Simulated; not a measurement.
## Sc, diamond: geometry optimisation

Method: DFT, PBE, plane waves (420 eV) with PAW, scalar-relativistic.

k-point mesh 9×9×9, Fermi-Dirac smearing 0.05 eV, starting moments 1.00 ×2 μB. Cell and atoms relax.

Starting structure:

```cif
data_structure
_symmetry_space_group_name_H-M 'P 1'
_symmetry_Int_Tables_number 1
_cell_length_a 4.5704
_cell_length_b 4.5704
_cell_length_c 4.5704
_cell_angle_alpha 60.000
_cell_angle_beta 60.000
_cell_angle_gamma 60.000
_cell_volume 67.51
loop_
_atom_site_label
_atom_site_type_symbol
_atom_site_fract_x
_atom_site_fract_y
_atom_site_fract_z
_atom_site_occupancy
Sc1 Sc 0.12500 0.12500 0.12500 1
Sc2 Sc 0.87500 0.87500 0.87500 1
```

The pressure at the start is 0.1 GPa. By how much does the volume change?

From 33.75 to 34.13 Å³ per atom, 1.1 %. The final cell has a = 6.487 Å.

How much energy does the relaxation gain?

0.1 meV per atom.

Which magnetic state does it end in?

non-magnetic.

Cost: a run of the PBE relaxation behind this (2 atoms in its input) took 9.6 s on 2 threads of Arm Neoverse V2, with a peak memory of 0.41 GiB. The host was shared, and the program was a development build.
